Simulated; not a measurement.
## Relaxation of BaPtSb-type AcIrSi, step by step

Computed with an electronic-structure code (plane waves, PAW, 600 eV cutoff): PBEsol, scalar-relativistic, no spin polarisation, 6×6×4 k-mesh, Gaussian smearing of 0.05 eV; PAW files: the program's generated set soft_2.

The structure was built from a prototype; whether the compound forms in it isn't claimed.

```yaml
crystal:
  lattice:
    - [4.2030643087, 0.0, 0.0]
    - [-2.1015321543, 3.639960465, 0.0]
    - [0.0, 0.0, 4.8505752938]
  atoms:
    - { symbol: Ac, position: [0.0, 0.0, 0.0] }
    - { symbol: Ir, position: [0.6666666667, 0.3333333333, 0.5] }
    - { symbol: Si, position: [0.3333333333, 0.6666666667, 0.5] }
basis:
  ecutwfc: 600
  ecutrho_ratio: 5
kpoints:
  mp_grid: { grid: [6, 6, 4] }
hamiltonian:
  xc: pbesol
scf:
  occupations: { method: gaussian, width: 0.05 }
output:
  forces: true
  stress: true
  eigenvalues: true
relax:
  f_tol: 0.04
  max_steps: 40
  cell: { stress_tol: 0.4, fix: [volume] }
```

Launched as:
```sh
dft run input.yaml --threads 4 --pin off --max-ram 4096MiB --backend cpu --events-out ev --progress --plain --runs-dir out
```

Positions (Å) and forces (eV/Å) at the first step:

```xyz
3
Lattice="4.203 0.000 0.000 -2.102 3.640 0.000 0.000 0.000 4.851" Properties=species:S:1:pos:R:3:forces:R:3 pbc="T T T"
Ac    0.000    0.000    0.000    0.000    0.000    0.000
Ir    2.102    1.213    2.425    0.000    0.000    0.000
Si    0.000    2.427    2.425    0.000    0.000    0.000
```

Question: Where does the relaxation end?

Answer: After 4 further evaluations the energy is 2.2 meV/atom lower and the largest force component 0.000 eV/Å; space group P-6m2. The volume was held, and the pressure there is -8.0 GPa, so this isn't the equilibrium cell, whose volume is 22.8 against 24.7 Å³/atom here.
```xyz
3
Lattice="4.234 0.000 0.000 -2.117 3.667 0.000 0.000 0.000 4.779" Properties=species:S:1:pos:R:3 pbc="T T T"
Ac    0.000    0.000    0.000
Ir    2.117    1.222    2.390
Si    0.000    2.445    2.390
```

The course:

```tsv
step	E − E(end) (meV/atom)	largest force component (eV/Å)	P (GPa)	a (Å)	b (Å)	c (Å)	accepted
1	2.18	0.000	-7.61	4.203	4.203	4.851	yes
2	0.85	0.000	-7.81	4.219	4.219	4.813	yes
3	6.35	0.000	-8.59	4.291	4.291	4.653	no
4	0.00	0.000	-7.99	4.234	4.234	4.779	yes
5	0.00	0.000	-7.99	4.234	4.234	4.779	yes
```

Late in the path the plane-wave basis is renewed for the changed cell, which shifts energy and pressure at the same geometry (Pulay error), so rows before the renewal hold an offset.

Step 4 in full:

```xyz
3
Lattice="4.234 0.000 0.000 -2.117 3.667 0.000 0.000 0.000 4.779" Properties=species:S:1:pos:R:3:forces:R:3 pbc="T T T"
Ac    0.000    0.000    0.000    0.000    0.000    0.000
Ir    2.117    1.222    2.390    0.000    0.000    0.000
Si    0.000    2.445    2.390    0.000    0.000    0.000
```

Run time: 13 s on 4 threads of Arm Neoverse V1 (shared host), peak memory 0.56 GiB.

No spin–orbit coupling, a notable omission for heavy elements. The k-mesh is coarse, so small energy differences aren't converged.
